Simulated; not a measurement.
input.yaml

```yaml
crystal:
  lattice:
    - [0.0, 2.8257140975, 2.8257140975]
    - [2.8257140975, 0.0, 2.8257140975]
    - [2.8257140975, 2.8257140975, 0.0]
  atoms:
    - { symbol: Mo, position: [0.125, 0.125, 0.125] }
    - { symbol: Mo, position: [0.875, 0.875, 0.875] }
hamiltonian:
  xc: r2scan
  pseudopotentials:
    kind: paw
    paw:
      Mo: "pseudopotentials/Mo.paw"
basis:
  ecutwfc: 500
  fft_grid_basis: typed
kpoints:
  mp_grid: { grid: [16, 16, 16], shift: [0, 0, 0] }
magnetization:
  spin_polarized: false
scf:
  occupations: { method: fermi_dirac, width: 0.1 }
```

Terminal output

```
Engine: dft, x86_64-unknown-linux-gnu
Pseudopotentials: kind: paw
Pseudopotential: Mo, paw, valence charge 14, recommended cutoff 500 eV (meta_gga) 
Functional definition: r2SCAN
  parameter k0 = 0.174
  parameter k1 = 0.065
  parameter a1 = 4.9479
  exchange = r2scan_x(k0 = k0, k1 = k1, a1 = a1)
  correlation = r2scan_c
Crystal: 2 atoms, lattice volume = 45.125 Å³
Basis set: ecut = 500 eV, 1139 PW (Γ), exchange–correlation on 120×120×120 points (64 copies of the dense FFT grid, shifted against one another)
Bands: 18, of which v1, the nominal top of the filled ones, is band 14 counted from 1 (13 counted from 0)
Symmetry: 48 space group operations
Space group: Fd-3m (ITA 227), of the structure as read, at distance tolerance 3.6e-5 Å
k-points: 145 of 4096
Non-local potential: Mo, projectors of the file, l = 0: 3, l = 1: 2, l = 2: 2, l = 3: 1
PAW form: soft (Blöchl's): semilocal exchange-correlation on the pseudo side does not see the compensation charge
PAW frozen core: Mo, regenerated for the run's functional (the file was generated under x = pbe(κ = 0.804, μ = 0.2195149727645171), c = pbe(β = 0.06672455060314922))
PAW one-centre angular grid: Mo, 590 points (default); XC on 160 Gauss nodes
Initial density: superposition of atomic densities (neutral atoms: chi_scale 0, normalization atom), corrected by the library's trained network
Initial wavefunctions: pseudopotential atomic-orbital guess
Functional: x = r2scan, c = r2scan; τ floored in thin density (d = 2e-4 eV/Å³)
SCF iter   1: F=—  HF=-9930.536494 eV  |F-HF|=—  |Δ(HF+E_count)|=         —  Δρ=8.09e-3  dr2=1.06e-2  dr2_τ=2.90e-2  ethr=1.77e-3  ⟨swp⟩=5.1  Hψ=11783  notcnv=0
SCF iter   2: F=—  HF=-9930.541381 eV  |F-HF|=—  |Δ(HF+E_count)|=   4.89e-3  Δρ=4.41e-3  dr2=3.85e-3  dr2_τ=1.78e-4  ethr=3.78e-5  ⟨swp⟩=2.5  Hψ=4993  notcnv=0
SCF iter   3: F=—  HF=-9930.541712 eV  |F-HF|=—  |Δ(HF+E_count)|=   3.31e-4  Δρ=7.90e-4  dr2=2.71e-4  dr2_τ=5.49e-5  ethr=1.37e-5  ⟨swp⟩=2.5  Hψ=3487  notcnv=0
SCF iter   4: F=—  HF=-9930.541927 eV  |F-HF|=—  |Δ(HF+E_count)|=   2.15e-4  Δρ=2.61e-4  dr2=5.43e-5  dr2_τ=2.10e-6  ethr=9.68e-7  ⟨swp⟩=2.1  Hψ=3570  notcnv=0
SCF iter   5: F=—  HF=-9930.541945 eV  |F-HF|=—  |Δ(HF+E_count)|=   1.85e-5  Δρ=6.19e-5  dr2=1.08e-6  dr2_τ=1.48e-7  ethr=1.94e-7  ⟨swp⟩=2.1  Hψ=3714  notcnv=0
SCF iter   6: F=-9930.541947 eV  HF=-9930.541947 eV  |F-HF|=1.72e-7  |Δ(HF+E_count)|=   1.56e-6  Δρ=1.55e-5  dr2=8.55e-8  dr2_τ=1.90e-8  ethr=3.57e-10  ⟨swp⟩=1.3  Hψ=7900  notcnv=0
SCF 1 converged in 6 iterations: F = -9930.541947 eV  dr2 = 8.55e-8
SCF converged after 6 iterations
Free energy (F): -9930.541947 eV
Harris-Foulkes:  -9930.541947 eV  (|F-HF|=1.72e-7)
Internal energy: -9930.458281 eV  (E = F + TS)
E sigma→0 (E₀):  -9930.500114 eV
Entropy (-TS):   -0.083665 eV (-41.833 meV/atom)
Fermi energy:    12.975560 eV
--- Per-component energies (eV) ---
  E_band       = -332.147103
  E_kinetic    = 883.500822
  E_local      = -2511.208087  (includes V_loc(G=0)·N_el)
  E_nonlocal   = 294.896233
  E_hartree    = 884.377139
  E_xc         = -353.497957
  E_vxc        = -508.019443  (∫ρ·V_xc dr)
  E_paw        = -6437.910155  (= ΣΔE_a)
  E_vpaw       = -294.301723  (= ΣTr[D̂ρ^β])
  E_aug_tail   = 0.000006  (compensation charges beyond the density's cutoff)
  E_vtau       = 34.233974  (kinetic-family band-sum trace: ∫τ·v_τ [+ j·A + Jᵃ·Aᵃ] dr)
  E_ewald      = -2690.173876
  E_core_change = -0.442407  (= ΣΔE_core)
  E_smearing   = -0.083665  (= −TS)
  E_closure    = 0.000000  (closes the sum)
  Σ components = -9930.541947   (vs F -9930.541947, Δ=0.00e0)
```

Launched by

```sh
dft run input.yaml --threads 1 --pin off --max-ram 3584MiB --backend cpu --events-out ev --progress --plain --runs-dir out
```

On 1 thread of Intel(R) Xeon(R) Platinum 8259CL CPU @ 2.50GHz (Skylake/Cascade Lake) (shared host) this took about 19 s of wall time and 15 s of CPU time.
